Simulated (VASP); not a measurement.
# InGaN2 (P3m1) in VASP: notebook

Aim: see how the results for InGaN2 move with the level of theory and the settings. Levels: LDA, PBEsol, r2SCAN. Tasks: band structure.

All numbers are computed with VASP 6.6.1; they aren't measurements. Logs are shortened: lines on timing, memory, paths and dates and some standing lists are left out, and cuts for length are marked.

### Step 1. Starting point

Symmetry: P3m1, No. 156, trigonal system. The conventional cell has a = 3.244 Å, b = 3.244 Å, c = 5.343 Å, α = 90.00°, β = 90.00°, γ = 120.00°. Around In (site symmetry 3m) lie 4 N at 2.04 to 2.10 Å. Ga (site symmetry 3m) is surrounded by 4 N at 1.87 to 1.96 Å. Around N (site symmetry 3m) lie 3 Ga at 1.96 Å and 1 In at 2.10 Å. N (site symmetry 3m) has 1 Ga at 1.87 Å and 3 In at 2.04 Å as nearest neighbours.

The cell comes from a database or a generator and needn't be the stable form of this composition.

### Step 2. Band structure, LDA

INCAR reads:

```
SYSTEM = InGaN2
PREC     = Accurate       ! precision mode
ENCUT    = 300            ! plane-wave cutoff, eV
EDIFF    = 1E-6           ! SCF threshold, eV
ISMEAR   = 0              ! smearing method
SIGMA    = 0.02           ! smearing width, eV
LREAL    = .FALSE.        ! projectors in reciprocal space
LASPH    = .TRUE.         ! aspherical terms in the spheres
NELM     = 100            ! most SCF steps
ALGO     = Normal         ! electronic algorithm
ISIF     = 2              ! what is computed and relaxed
LWAVE    = .FALSE.        ! write WAVECAR
LCHARG   = .FALSE.        ! write CHGCAR
GGA      = CA             ! functional
```

KPOINTS reads:

```
Automatic mesh
0
G
  6 6 3
  0 0 0
```

POSCAR reads:

```
InGaN2                                  
1.0
    3.2441779886     -0.0000000002      0.0000000000
   -1.6220889896      2.8095405543     -0.0000000000
    0.0000000000     -0.0000000000      5.3425761913
  In              Ga              N             
     1     1     2
Direct
     0.6666666699999979    0.3333333300000021    0.5032016077373993
     0.3333333300000021    0.6666666699999979    0.0007974154998864
     0.6666666699999979    0.3333333300000021    0.8957648663682675
     0.3333333300000021    0.6666666699999979    0.3502361103944467
```

KPOINTS_OPT reads:

```
path GMKGALHA,LM,KH
20
line-mode
reciprocal
 0.0000000000  0.0000000000  0.0000000000  G
 0.5000000000  0.0000000000  0.0000000000  M

 0.5000000000  0.0000000000  0.0000000000  M
 0.3333333333  0.3333333333  0.0000000000  K

 0.3333333333  0.3333333333  0.0000000000  K
 0.0000000000  0.0000000000  0.0000000000  G

 0.0000000000  0.0000000000  0.0000000000  G
 0.0000000000  0.0000000000  0.5000000000  A

 0.0000000000  0.0000000000  0.5000000000  A
 0.5000000000  0.0000000000  0.5000000000  L

 0.5000000000  0.0000000000  0.5000000000  L
 0.3333333333  0.3333333333  0.5000000000  H

 0.3333333333  0.3333333333  0.5000000000  H
 0.0000000000  0.0000000000  0.5000000000  A

 0.5000000000  0.0000000000  0.5000000000  L
 0.5000000000  0.0000000000  0.0000000000  M

 0.3333333333  0.3333333333  0.0000000000  K
 0.3333333333  0.3333333333  0.5000000000  H
```

Potentials or basis: VASP PAW LDA potentials, release 64 (In_d, Ga_d, N).

Launch:

```sh
$ cat potpaw_LDA.64/In_d/POTCAR potpaw_LDA.64/Ga_d/POTCAR potpaw_LDA.64/N/POTCAR > POTCAR
$ mpirun -np 1 vasp_std > vasp.out
```

OUTCAR:

```text
SYSTEM = InGaN2
   PREC = Accurate
   ENCUT = 300
   EDIFF = 1E-6
   ISMEAR = 0
   LREAL = .FALSE.
   LASPH = .TRUE.
   NELM = 100
   ISIF = 2
   GGA = CA

 ion  position               nearest neighbor table
   1  0.667  0.333  0.503-   4 2.04   4 2.04   4 2.04   3 2.10   2 3.25   2 3.25   2 3.25   2 3.27
                             2 3.27   2 3.27
   2  0.333  0.667  0.001-   4 1.87   3 1.96   3 1.96   3 1.96   1 3.25   1 3.25   1 3.25   1 3.27
                             1 3.27   1 3.27
   3  0.667  0.333  0.896-   2 1.96   2 1.96   2 1.96   1 2.10
   4  0.333  0.667  0.350-   2 1.87   1 2.04   1 2.04   1 2.04

  LATTYP: Found a hexagonal cell.
 ALAT       =     3.2441779886
 C/A-ratio  =     1.6468196906

  Lattice vectors:

 A1 = (   3.2441779886,  -0.0000000002,   0.0000000000)
 A2 = (  -1.6220889896,   2.8095405543,   0.0000000000)
 A3 = (   0.0000000000,   0.0000000000,   5.3425761913)

Analysis of symmetry for initial positions (statically):
=====================================================================
 Subroutine PRICEL returns:
 Original cell was already a primitive cell.

 Routine SETGRP: Setting up the symmetry group for a
 hexagonal supercell.

 Subroutine GETGRP returns: Found  6 space group operations
 (whereof  6 operations were pure point group operations)
 out of a pool of 24 trial point group operations.

The static configuration has the point symmetry C_3v.

Analysis of symmetry for dynamics (positions and initial velocities):
=====================================================================
 Subroutine PRICEL returns:
 Original cell was already a primitive cell.

 Routine SETGRP: Setting up the symmetry group for a
 hexagonal supercell.

 Subroutine GETGRP returns: Found  6 space group operations
 (whereof  6 operations were pure point group operations)
 out of a pool of 24 trial point group operations.

The dynamic configuration has the point symmetry C_3v.

 Subroutine INISYM returns: Found  6 space group operations
 (whereof  6 operations are pure point group operations),
 and found     1 'primitive' translations

----------------------------------------------------------------------------------------

                                     Primitive cell

  volume of cell :      48.6957

  direct lattice vectors                    reciprocal lattice vectors
     3.244177989 -0.000000000  0.000000000     0.308244493  0.177965041  0.000000000
    -1.622088990  2.809540554  0.000000000     0.000000000  0.355930082  0.000000000
     0.000000000  0.000000000  5.342576191     0.000000000  0.000000000  0.187175618

  length of vectors
     3.244177989  3.244177988  5.342576191     0.355930082  0.355930082  0.187175618

  position of ions in fractional coordinates (direct lattice)
     0.666666670  0.333333330  0.503201608
     0.333333330  0.666666670  0.000797415
     0.666666670  0.333333330  0.895764866
     0.333333330  0.666666670  0.350236110

  ion indices of the primitive-cell ions
   primitive index   ion index
                 1           1
                 2           2
                 3           3
                 4           4

----------------------------------------------------------------------------------------

 KPOINTS: Automatic mesh

Automatic generation of k-mesh.
 Grid dimensions read from file:
 generate k-points for:    6    6    3

 Generating k-lattice:

  Cartesian coordinates                     Fractional coordinates (reciprocal lattice)
     0.051374082  0.029660840  0.000000000     0.166666667  0.000000000  0.000000000
     0.000000000  0.059321680  0.000000000    -0.000000000  0.166666667  0.000000000
     0.000000000  0.000000000  0.062391873     0.000000000  0.000000000  0.333333333

  Length of vectors
     0.059321680  0.059321680  0.062391873

  Shift w.r.t. Gamma in fractional coordinates (k-lattice)
     0.000000000  0.000000000  0.000000000

 Subroutine IBZKPT returns following result:
 ===========================================

 Found     17 irreducible k-points:

 Following reciprocal coordinates:
            Coordinates               Weight
  0.000000  0.000000  0.000000      1.000000
  0.166667  0.000000  0.000000      6.000000
  0.333333  0.000000  0.000000      6.000000
  0.500000  0.000000  0.000000      3.000000
  0.166667  0.166667  0.000000      6.000000
  0.333333  0.166667  0.000000     12.000000
[... 9 lines left out ...]
 -0.166667  0.500000  0.333333     12.000000
  0.333333  0.333333  0.333333      4.000000
   k-points           NKPTS =     17   k-points in BZ     NKDIM =     17   number of bands    NBANDS=     22
   number of dos      NEDOS =    301   number of ions     NIONS =      4
   total plane-waves  NPLWV =   9720
   dimension x,y,z NGX =    18 NGY =   18 NGZ =   30
   dimension x,y,z NGXF=    36 NGYF=   36 NGZF=   60
   ions per type =               1   1   2
   NGX,Y,Z   is equivalent  to a cutoff of   9.22,  9.22,  9.34 a.u.
   NGXF,Y,Z  is equivalent  to a cutoff of  18.45, 18.45, 18.67 a.u.
 SYSTEM =  InGaN2
   PREC   = accura    normal or accurate (medium, high low for compatibility)
   ISTART =      0    job   : 0-new  1-cont  2-samecut
   ICHARG =      2    charge: 1-file 2-atom 10-const
   ISPIN  =      1    spin polarized calculation?
   LNONCOLLINEAR =      F non collinear calculations
   LSORBIT =      F    spin-orbit coupling
   LASPH  =      T    aspherical Exc in radial PAW
   ENCUT  =  300.0 eV  22.05 Ry    4.70 a.u.   4.58  4.58  7.55*2*pi/ulx,y,z
   NELM   =    100;   NELMIN=  2; NELMDL= -5     # of ELM steps
   EDIFF  = 0.1E-05   stopping-criterion for ELM
   LREAL  =      F    real-space projection
   EDIFFG = 0.1E-04   stopping-criterion for IOM
   NSW    =      0    number of steps for IOM
   IBRION =     -1    ionic relax: 0-MD 1-quasi-New 2-CG
   NFREE  =      0    steps in history (QN), initial steepest desc. (CG)
   ISIF   =      2    stress and relaxation
   ISYM   =      2    0-nonsym 1-usesym 2-fastsym
   POTIM  = 0.5000    time-step for ionic-motion
   TEBEG  =    0.0;   TEEND  =   0.0 temperature during run
   PSTRESS=    0.0 pullay stress
   NELECT =      36.0000    total number of electrons
   NUPDOWN=      -1.0000    fix difference up-down
   EMIN   =  10.00;   EMAX   =-10.00  energy-range for DOS
   EFERMI =   0.00;   METHOD = LEGACY
   ISMEAR =     0;   SIGMA  =   0.02  broadening in eV -4-tet -1-fermi 0-gaus
   EFERMI_NEDOS =   21; number of points for ismear=-14 and -15
   IALGO  =     38    algorithm
   IMIX   =      4    mixing-type and parameters
     AMIX     =   0.40;   BMIX     =  1.00
     AMIX_MAG =   1.60;   BMIX_MAG =  1.00
  volume/ion in A,a.u.               =      12.17        82.15
  Fermi-wavevector in a.u.,A,eV,Ry     =   1.480285  2.797334 29.813693  2.191245
  Thomas-Fermi vector in A             =   2.594338
   LORBIT       =      0    0 simple, 1 ext, 2 COOP (PROOUT), +10 PAW based schemes
   GGA     = CA    functional components
   LHFCALC =     F    Hartree Fock is set to
   AEXX    =    0.0000 exact exchange contribution
   IVDW    =     0    specifies the selected vdW correction
   LEPSILON=     F    determine dielectric tensor
   LRPA    =     F    only Hartree local field effects (RPA)
 non-spin polarized calculation
 Gauss-broadening in eV      SIGMA  =   0.02
  energy-cutoff  :      300.00
  volume of cell :       48.70
 maximum number of plane-waves:       586
   NGX =  9   NGY =  9   NGZ = 15

 number of electron      35.9999979 magnetization

 Free energy of the ion-electron system (eV)
  ---------------------------------------------------
  ext. energy  EPLUGINS =         0.00000000
  ---------------------------------------------------
  free energy    TOTEN  =       -25.86739435 eV

  energy without entropy =      -25.86739435  energy(sigma->0) =      -25.86739435

 E-fermi :   7.3546     XC(G=0): -12.0907

 val. band max:        7.2276997027   @ k =   0.0000   0.0000   0.0000
 cond. band min:       7.8093846438   @ k =   0.0000   0.0000   0.0000
 fundamental gap:      0.5816849411
 Fermi energy:         7.3545531393

 k-point     1 :       0.0000    0.0000    0.0000
  band No.  band energies     occupation
      1      -9.0179      2.00000
      2      -8.3926      2.00000
      3      -6.7245      2.00000
      4      -6.7245      2.00000
      5      -6.6946      2.00000
      6      -6.5077      2.00000
[... 14 lines left out ...]
     21      14.9757      0.00000
     22      16.5724      0.00000

 k-point     2 :       0.1667    0.0000    0.0000
  band No.  band energies     occupation
      1      -8.8228      2.00000
      2      -8.3680      2.00000
      3      -6.6843      2.00000
      4      -6.6834      2.00000
      5      -6.6131      2.00000
      6      -6.5078      2.00000
[... 14 lines left out ...]
     21      14.6412      0.00000
     22      15.4795      0.00000

 k-point     3 :       0.3333    0.0000    0.0000
  band No.  band energies     occupation
      1      -8.5760      2.00000
      2      -8.3050      2.00000
      3      -6.6455      2.00000
      4      -6.6267      2.00000
      5      -6.5651      2.00000
      6      -6.4691      2.00000
[... 14 lines left out ...]
     21      13.3062      0.00000
     22      15.1887      0.00000
[... 301 lines left out ...]
 k-point    16 :      -0.1667    0.5000    0.3333
  band No.  band energies     occupation
      1      -8.5117      2.00000
      2      -8.1825      2.00000
      3      -6.6340      2.00000
      4      -6.6118      2.00000
      5      -6.5799      2.00000
      6      -6.4621      2.00000
[... 14 lines left out ...]
     21      13.9784      0.00000
     22      15.2687      0.00000

 k-point    17 :       0.3333    0.3333    0.3333
  band No.  band energies     occupation
      1      -8.4958      2.00000
      2      -8.1509      2.00000
      3      -6.6326      2.00000
      4      -6.5800      2.00000
      5      -6.5623      2.00000
      6      -6.4880      2.00000
[... 14 lines left out ...]
     21      13.3044      0.00000
     22      14.6822      0.00000

------------------------ aborting loop because EDIFF is reached ----------------------------------------

  FORCE on cell =-STRESS in cart. coord.  units (eV):
  Direction    XX          YY          ZZ          XY          YZ          ZX
  --------------------------------------------------------------------------------------
  -------------------------------------------------------------------------------------
  Total       -1.6255436     -1.6255436     -1.3421338     -0.0000000     -0.0000000     -0.0000000
  in kB      -53.4833391    -53.4833392    -44.1586392     -0.0000001     -0.0000000     -0.0000000
  external PRESSURE =     -50.3751059 kB  Pullay stress =       0.0000000 kB

 VOLUME and BASIS-vectors are now :
 -----------------------------------------------------------------------------
  energy-cutoff  :      300.00
  volume of cell :       48.70
      direct lattice vectors                 reciprocal lattice vectors
     3.244177989 -0.000000000  0.000000000     0.308244493  0.177965041  0.000000000
    -1.622088990  2.809540554  0.000000000     0.000000000  0.355930082  0.000000000
     0.000000000  0.000000000  5.342576191     0.000000000  0.000000000  0.187175618

 POSITION                                       TOTAL-FORCE (eV/Angst)
 -----------------------------------------------------------------------------------
      1.62209      0.93651      2.68839         0.000000      0.000000     -0.007632
     -0.00000      1.87303      0.00426        -0.000000      0.000000     -0.007873
      1.62209      0.93651      4.78569         0.000000     -0.000000     -0.080772
     -0.00000      1.87303      1.87116        -0.000000      0.000000      0.096276
 -----------------------------------------------------------------------------------
    total drift:                               -0.000001      0.000003     -0.001285

  FREE ENERGIE OF THE ION-ELECTRON SYSTEM (eV)
  ---------------------------------------------------
  free  energy   TOTEN  =       -25.8673943524 eV

  energy  without entropy=      -25.8673943524  energy(sigma->0) =      -25.86739435
```

It took 22 s on 1 thread of Intel Xeon 6975P-C (Granite Rapids), shared host; peak memory 0.14 GiB.

The run converged, but a check on its numbers failed (symmetry, net force, bounds or a known fault of this set-up), so they aren't taken as properties of the crystal.

Caveat: the cutoff lies under the usual one of these potentials, so the numbers hold a large basis-set error; spin-orbit coupling is left out, which moves the levels of the heavy elements.

### Step 3. Band structure, PBEsol

This run uses another cell than the first one, of 10.69 Å³/atom, 0.878 times its volume.

INCAR reads:

```
PREC = Accurate ; ENCUT = 200
EDIFF = 1E-6 ; ISMEAR = 0
SIGMA = 0.02 ; LREAL = False
LASPH = True ; NELM = 80
ALGO = Normal ; ISIF = 2
LWAVE = False ; LCHARG = False
GGA = PS ; NBANDS = 26
```

KPOINTS reads:

```
regular mesh
0
Gamma
  11 11 6
```

POSCAR reads:

```
InGaN2                                  
1.0
    3.0961092139     -0.0000000005     -0.0000000000
   -1.5480546027      2.6813092338      0.0000000000
   -0.0000000000      0.0000000000      5.1494573854
  In              Ga              N             
     1     1     2
Direct
     0.6666666699999979    0.3333333300000021    0.5090091771450442
     0.3333333300000021    0.6666666699999979    0.9970904591911256
     0.6666666699999979    0.3333333300000021    0.8999849290638050
     0.3333333300000021    0.6666666699999979    0.3439154346000252
```

Changes to KPOINTS_OPT since step 2:

```diff
@@ -1,3 +1,3 @@
 path GMKGALHA,LM,KH
-20
+10
 line-mode
```

Potentials or basis: VASP PAW PBE potentials, release 64 (In_d, Ga_d, N).

Launch:

```sh
$ cat potpaw_PBE.64/In_d/POTCAR potpaw_PBE.64/Ga_d/POTCAR potpaw_PBE.64/N/POTCAR > POTCAR
$ mpirun -np 1 vasp_std > vasp.out
```

Run time: 23 s. Hardware: 1 thread of Intel Xeon Platinum 8488C (Sapphire Rapids), shared host; peak memory 0.15 GiB.

The run converged, but a check on its numbers failed (symmetry, net force, bounds or a known fault of this set-up), so they aren't taken as properties of the crystal.

Caveat: the cutoff lies under the usual one of these potentials, so the numbers hold a large basis-set error; the pressure on the cell as given is tens of GPa; the PAW data sets were made with another functional, which shifts forces and pressure a little; spin-orbit coupling is left out, which moves the levels of the heavy elements.

(Continued in part 2 of 2.)
